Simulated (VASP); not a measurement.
# C: ion-clamped dielectric tensor, by form of the calculation

C, Fd-3m (no. 227), 2 atoms in the cell. PBEsol, ion-clamped dielectric tensor and Born charges; PAW potentials C (PBE set).

| Form of the calculation | Ion-clamped dielectric constant, mean | Refractive index at zero frequency, mean | Time (s) |
|---|---|---|---|
| usual: local fields of Hartree and exchange-correlation potentials | 5.87 | 2.42 | 54 |
| Hartree local fields alone (LRPA) | 5.58 | 2.36 | 42 |
| momentum operator form (LNABLA) | 5.59 | 2.36 | 47 |

## Input of the first row

INCAR:
```
  PREC = Accurate
  ENCUT = 520
  EDIFF = 1E-8
  ISMEAR = 0
  SIGMA = 0.02
  LREAL = F
  LASPH = T
  ALGO = Normal
  NELM = 120
  LWAVE = F
  LCHARG = F
  GGA = PS
  LEPSILON = T
  KPAR = 2
```

KPOINTS:
```
k-points
0
Gamma
  14 14 14
```

POSCAR:
```
C
1.0
    0.0000000000      1.7772217475      1.7772217475
    1.7772217475      0.0000000000      1.7772217475
    1.7772217475      1.7772217475      0.0000000000
C
2
Direct
    0.7500000000      0.7500000000      0.7500000000
    0.5000000000      0.5000000000      0.5000000000
```

Commands:
```
cat potpaw_PBE.64/C/POTCAR > POTCAR
mpirun -np 2 vasp_std > vasp.out
```

Changes of the last row against the first:
```
+ LNABLA = True
```

VASP 6.6.1 took 54 s on 2 cores (Intel Xeon Platinum 8259CL @ 2.50GHz (Skylake/Cascade Lake)), a shared host.
